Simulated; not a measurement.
**LaNi2Si2 (ThCr2Si2-type structure)**

Computed with an electronic-structure code (plane waves, PAW, 420 eV cutoff): PBE, scalar-relativistic, collinear spin, 10×10×10 k-mesh, Gaussian smearing of 0.05 eV; PAW files: the program's generated set soft_2.

Space group I4/mmm (No. 139). a = 4.119 Å, b = 4.119 Å, c = 9.690 Å, α = 90.00°, β = 90.00°, γ = 90.00°
```json
{"atom": "La", "site": "2a", "symmetry": "4/mmm", "x": "0.0000", "y": "0.0000", "z": "0.0000"}
{"atom": "Ni", "site": "4d", "symmetry": "-4m2", "x": "0.0000", "y": "0.5000", "z": "0.2500"}
{"atom": "Si", "site": "4e", "symmetry": "4mm", "x": "0.0000", "y": "0.0000", "z": "0.3671"}
```

The start was a prototype's sites filled with these elements; the Crystallography Open Database holds the compound in this structure.

Magnetic state: non-magnetic, site spin moments none.

Task: Which orbitals carry the states at the Fermi level, and how many states are there?

Result: Within 0.1 eV of it: Ni 3d 47 %, Si 3p 24 %, La 5d 22 % (shares among the projected shells). The Fermi level sits on a steep edge: the density of states is 6.2, 3.2 and 3.4 states/eV per cell at −0.1, 0 and +0.1 eV.

Density of states (tetrahedra, averaged over 0.5 eV; states/eV per cell of 5 atoms; energy in eV from the Fermi level):

```tsv
E (eV)	DOS
-5.10	0.3
-4.60	2.6
-4.10	2.5
-3.60	1.9
-3.10	6.3
-2.60	9.5
-2.10	7.8
-1.60	12.2
-1.10	3.1
-0.60	4.1
-0.10	4.7
0.40	2.3
0.90	1.7
1.40	1.1
1.90	2.8
2.40	5.8
2.90	19.0
3.40	4.4
3.90	4.1
4.40	3.6
4.90	4.3
```

With 55 valence electrons in the calculation's cell and no magnetic order, the bands, two electrons each, can't all be full or empty: band theory demands a metal. (Only strong correlation, outside this picture, could make a Mott insulator of it.)

No spin–orbit coupling, a notable omission for heavy elements.

Timing: the run behind this (5 atoms in its input, 3 SCF iterations) took 57 s of wall time on 4 threads of Arm Neoverse V1, with a peak memory of 1.4 GiB. Command: `dft run input.yaml --threads 4 --pin off --max-ram 8192MiB --backend cpu --events-out ev --progress --plain --runs-dir out`. The host was shared, so the time is rough. The program was a development build.
